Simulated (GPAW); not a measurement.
Runs of GPAW 26.7.0 on CuO. The structure is hexagonal, space group P6_3/mmc (No. 194). Conventional cell: a = 3.180 Å, b = 3.180 Å, c = 4.431 Å, α = 90.00°, β = 90.00°, γ = 120.00°. Around Cu (site symmetry -3m) lie 6 O at 2.14 Å and 2 Cu at 2.22 Å. Around O (site symmetry -6m2) lie 6 Cu at 2.14 Å. Measurements of this composition are mostly on another form, of space group No. 15.

```tsv
task	level	potentials or basis	U	cell	k mesh	optimizer	fmax	max steps	band path	band points	mesh quality	gap on the mesh (eV)	pressure (GPa)	relaxed volume (Å³/atom)
single point	TB-mBJ	GPAW PAW data sets for LDA (gpaw-data 1.2.1), pw	-	as given	6 × 6 × 4	-	-	-	-	-	coarse	none	-	-
relaxation of cell and atoms	PBE+D3	GPAW PAW data sets (gpaw-data 1.2.1), pw	-	relaxed	6 × 6 × 4	BFGS	0.01 eV/Å	100	-	-	coarse	none	0.1	9.50
single point	TB-mBJ	GPAW PAW data sets for LDA (gpaw-data 1.2.1), pw	-	as given	8 × 8 × 5	-	-	-	-	-	not flagged	none	-	-
single point	LDA	the program's PAW data sets (release 1.2.1) made for this functional, pw	-	as given	8 × 8 × 5	-	-	-	-	-	not flagged	none	(c)	-
band structure	PBEsol+U	PAW data sets generated in the run's folder for this functional, pw	Cu d U = 6 eV	as given	7 × 7 × 5	-	-	-	GMKGALHA,LM,KH	100	not flagged	-	-3.6	-
single point	PBE	GPAW PAW data sets (gpaw-data 1.2.1), pw	-	as given	8 × 8 × 5	-	-	-	-	-	not flagged	none	7.6	-
band structure	PBEsol+U	PAW data sets generated in the run's folder for this functional, pw	Cu d U = 3 eV	as given	7 × 7 × 5	-	-	-	GMKGALHA,LM,KH	100	not flagged	-	(a)	-
single point	BLYP	PAW data sets generated in the run's folder for this functional, pw	-	as given	8 × 8 × 5	-	-	-	-	-	not flagged	none	13.8	-
relaxation of cell and atoms	RPBE	the program's PAW data sets (release 1.2.1) made for this functional, pw	-	relaxed	6 × 6 × 4	BFGS	0.05 eV/Å	60	-	-	coarse	none	0.0	(b)
band structure	PBEsol	PAW data sets generated in the run's folder for this functional, pw	-	as given	7 × 7 × 5	-	-	-	GMKGALHA,LM,KH	100	not flagged	-	-0.9	-
single point	optB88-vdW	GPAW PAW data sets (gpaw-data 1.2.1), pw	-	as given	8 × 8 × 5	-	-	-	-	-	not flagged	none	-	-
single point	AM05	PAW data sets generated in the run's folder for this functional, pw	-	as given	8 × 8 × 5	-	-	-	-	-	not flagged	none	-0.8	-
```

Alike in all rows: no spin polarisation; cutoff (eV) 800; smearing fermi-dirac 0.05 eV.

Q: Fill in the values left out.

A: (a) -2.4; (b) 10.09; (c) -8.9.

Caveats: some runs use coarse meshes; the run has no spin polarisation; semilocal functionals often make such compounds metallic where correlation or magnetic order opens a gap, which also shifts bond lengths (some runs); with this Cu data set, volumes or pressures lay over 1.5 % or 2 GPa off other programs in two to four cells of ten (some runs); the PAW data sets were made with another functional, which shifts forces and pressure a little (some runs); a model potential gives levels but no total energy (some runs); the real-space grid changes only in steps as the cell moves (some runs); U without spin polarisation on a metal has little footing (some runs).

A k mesh can miss the band edges.

A gap of «none» marks a metal or a gap under the smearing width.

Not every run made on this cell is shown here.

Run times: 12 timed runs behind this (inputs of 4 atoms) took 47 s to 7.5 min of wall time each (median 2.4 min), on one thread of various AMD EPYC and Arm Neoverse processors. Among them: optB88-vdW single point, 47 s; LDA single point, 55 s; AM05 single point, 62 s; PBEsol band structure, 2.4 min; PBE+D3 cell relaxation, 5.3 min; RPBE cell relaxation, 7.5 min. This isn't a like-for-like benchmark. The hosts were shared with other jobs.
